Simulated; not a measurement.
Computed with DFT PBE, scalar-relativistic, plane waves, PAW. All cells share a 420 eV cutoff and Γ-centred k meshes spaced at most about 0.3 Å⁻¹ (about 0.25 or finer for metals, 2π included). No spin polarisation.

These are static total energies at zero pressure.

Two relaxed structures of ScGa5N6:

A.

```
Sc Ga N
1.0
     3.05914    0.00000    0.00000
    -1.52957    2.64929    0.00000
     0.00000    0.00000   14.85337
Sc Ga N
1 5 6
Direct
  0.00000 0.00000 0.00000
  0.33333 0.66667 0.83096
  0.66667 0.33333 0.66523
  0.00000 0.00000 0.50000
  0.33333 0.66667 0.33477
  0.66667 0.33333 0.16904
  0.66667 0.33333 0.91197
  0.00000 0.00000 0.74810
  0.33333 0.66667 0.58264
  0.66667 0.33333 0.41736
  0.00000 0.00000 0.25190
  0.33333 0.66667 0.08803
```

B.

```
Sc Ga N
1.0
     3.07375    0.00000    0.00000
     0.00000    3.07375    0.00000
     0.00000    0.00000   12.80830
Sc Ga N
1 5 6
Cartesian
  1.5369 1.5369 0.0000
  0.0000 0.0000 10.5915
  0.0000 0.0000 2.2168
  1.5369 1.5369 4.3066
  0.0000 0.0000 6.4041
  1.5369 1.5369 8.5017
  0.0000 0.0000 8.5040
  1.5369 1.5369 10.5671
  0.0000 0.0000 0.0000
  1.5369 1.5369 2.2412
  0.0000 0.0000 4.3043
  1.5369 1.5369 6.4041
```

Question: Which placement of the atoms is lower in energy, and by how much?

Answer: They are level within the accuracy (6 meV/atom apart, with A the lower in these runs). The two share one framework of sites and differ in which element sits where. A has Sc and Ga ordered on rock salt sites, space group P-3m1 (No. 164), 10.0 Å³/atom and a gap of 0.79 eV on its mesh; B has Sc and Ga ordered on rock salt sites, space group P4/mmm (No. 123), 10.1 Å³/atom and no gap. Counting N atoms around Ga and Sc (those within 1.25 times the shortest such distance or 1.15 times the sum of covalent radii, 1.27 where that leaves under three), A and B both have Sc 6, Ga 6. Both come from invented guesses.

The k mesh leaves some 4 meV/atom of noise in the energy of each metallic cell. Kohn–Sham gaps at this level usually fall short of measured ones. Cells relaxed within their symmetry can be saddle points.
